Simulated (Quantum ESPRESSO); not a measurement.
Input of a Quantum ESPRESSO 7.5 run:

The input pw.in:

```
&CONTROL
  calculation = 'scf'
  prefix = 'pwscf'
  outdir = './tmp'
  pseudo_dir = './pseudo'
  tprnfor = .true.
  tstress = .true.
  disk_io = 'low'
/
&SYSTEM
  ibrav = 0
  nat = 6
  ntyp = 2
  ecutwfc = 55
  ecutrho = 440
  nbnd = 37
  occupations = 'smearing'
  smearing = 'fd'
  degauss = 0.00367493
/
&ELECTRONS
  conv_thr = 1.2d-09
  electron_maxstep = 120
  mixing_beta = 0.5
/
ATOMIC_SPECIES
Ir   192.2170 Ir_pbe_v1.2.uspp.F.UPF
Se    78.9710 Se_pbe_v1.uspp.F.UPF
CELL_PARAMETERS angstrom
  -2.9021802000    2.9021802000    4.8099083400
   2.9021802000   -2.9021802000    4.8099083400
   2.9021802000    2.9021802000   -4.8099083400
ATOMIC_POSITIONS crystal
Ir     0.7500000000    0.2500000000    0.5000000000
Ir     0.0000000000    0.0000000000    0.0000000000
Se     0.8750000000    0.8802620200    0.5052620200
Se     0.1197379800    0.6250000000    0.9947379800
Se     0.3750000000    0.3697379800    0.4947379800
Se     0.6302620200    0.1250000000    0.0052620200
K_POINTS automatic
7 7 7 0 0 0
```

Contents of pp_density.in:

```
&INPUTPP
  prefix = 'pwscf'
  outdir = './tmp'
  filplot = 'density.dat'
  plot_num = 0
/
&PLOT
  nfile = 1
  filepp(1) = 'density.dat'
  iflag = 3
  output_format = 6
  fileout = 'density.cube'
/
```

The input pp_potential.in:

```
&INPUTPP
  prefix = 'pwscf'
  outdir = './tmp'
  filplot = 'potential.dat'
  plot_num = 11
/
&PLOT
  nfile = 1
  filepp(1) = 'potential.dat'
  iflag = 3
  output_format = 6
  fileout = 'potential.cube'
/
```

Potentials or basis: SSSP 1.3 efficiency PBE.

Command:

```bash
$ OMP_NUM_THREADS=1 pw.x -in pw.in > pw.out
$ OMP_NUM_THREADS=1 pp.x -in pp_density.in > pp_density.out
$ OMP_NUM_THREADS=1 pp.x -in pp_potential.in > pp_potential.out
```

Task: Estimate the band gap on the k mesh.

Result: None (metal or under the smearing width).

Task: Predict the largest force.

Result: 0.128 eV/Å.

Task: Estimate the pressure.

Result: -0.5 GPa.

Stress tensor (GPa, compression positive):
```
-0.81  0.00  0.00
 0.00 -0.81  0.00
 0.00  0.00  0.06
```

Spin-orbit coupling is left out, which matters for the levels of Ir.

Time and hardware: the PBE single point behind this (6 atoms in its input) took 3.5 min (wall time) on one thread of AMD EPYC 9R14 (Zen 4). The host was shared with other jobs.
